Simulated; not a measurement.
Level of theory: DFT PBE, scalar-relativistic, plane waves, PAW. Settings: cutoff 420 eV, Γ-centred meshes spaced at most about 0.3 Å⁻¹, and about 0.25 Å⁻¹ or finer for metals (2π included), Gaussian smearing. No spin polarisation.

These are static total energies at zero pressure.

Compare these two cells of CsIn, each relaxed at this level.

A.

```cif
data_structure
_symmetry_space_group_name_H-M 'Cmcm'
_symmetry_Int_Tables_number 63
_cell_length_a 6.4013
_cell_length_b 13.3048
_cell_length_c 5.1797
_cell_angle_alpha 90.000
_cell_angle_beta 90.000
_cell_angle_gamma 90.000
_cell_volume 441.14
loop_
_atom_site_label
_atom_site_type_symbol
_atom_site_symmetry_multiplicity
_atom_site_Wyckoff_symbol
_atom_site_fract_x
_atom_site_fract_y
_atom_site_fract_z
_atom_site_occupancy
Cs1 Cs 4 c 0.50000 0.34934 0.75000 1
In1 In 4 c 0.50000 0.04395 0.75000 1
```

B.

```cif
data_structure
_symmetry_space_group_name_H-M 'Pm-3m'
_symmetry_Int_Tables_number 221
_cell_length_a 4.6180
_cell_length_b 4.6180
_cell_length_c 4.6180
_cell_angle_alpha 90.000
_cell_angle_beta 90.000
_cell_angle_gamma 90.000
_cell_volume 98.49
loop_
_atom_site_label
_atom_site_type_symbol
_atom_site_symmetry_multiplicity
_atom_site_Wyckoff_symbol
_atom_site_fract_x
_atom_site_fract_y
_atom_site_fract_z
_atom_site_occupancy
Cs1 Cs 1 a 0.00000 0.00000 0.00000 1
In1 In 1 b 0.50000 0.50000 0.50000 1
```

Problem. Which would you expect to be lower, and how large is the difference?

Solution. A is lower, by 260 meV/atom. A has the CrB type, space group Cmcm (No. 63), 55.1 Å³/atom and no gap on its mesh; B has the caesium chloride type, space group Pm-3m (No. 221), 49.2 Å³/atom and no gap. Counting all near atoms (those within 1.25 times the shortest distance at each site; a plus sign parts nearer from farther groups), A has Cs 13, In 2 and B has Cs 8+6, In 8+6. The lower one is the more open, so pressure narrows the difference. Both come from invented guesses.

Cells relaxed within their symmetry can be saddle points.
